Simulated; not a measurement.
Structure optimisation: silicon, A15

These are results of DFT, PBE, plane waves (420 eV) with PAW, scalar-relativistic, not measurements.

k-point mesh 5×5×5, Fermi-Dirac smearing 0.1 eV, no spin polarisation. Cell and atoms relax.

Starting structure:

```cif
data_structure
_symmetry_space_group_name_H-M 'P 1'
_symmetry_Int_Tables_number 1
_cell_length_a 4.9341
_cell_length_b 4.9341
_cell_length_c 4.9341
_cell_angle_alpha 90.000
_cell_angle_beta 90.000
_cell_angle_gamma 90.000
_cell_volume 120.12
loop_
_atom_site_label
_atom_site_type_symbol
_atom_site_fract_x
_atom_site_fract_y
_atom_site_fract_z
_atom_site_occupancy
Si1 Si 0.00000 0.00000 0.00000 1
Si2 Si 0.50000 0.50000 0.50000 1
Si3 Si 0.25000 0.00000 0.50000 1
Si4 Si 0.75000 0.00000 0.50000 1
Si5 Si 0.50000 0.25000 0.00000 1
Si6 Si 0.50000 0.75000 0.00000 1
Si7 Si 0.00000 0.50000 0.25000 1
Si8 Si 0.00000 0.50000 0.75000 1
```

Question: The pressure at the start is -1.0 GPa. By how much does the volume change?

Answer: From 15.02 to 14.84 Å³ per atom, -1.2 %. The final cell has a = 4.915 Å.

Question: How much energy does the relaxation gain?

Answer: 0.5 meV per atom.

The PBE relaxation behind this (8 atoms in its input) took 6.7 s on 2 threads (processor not recorded). The program was a development build.
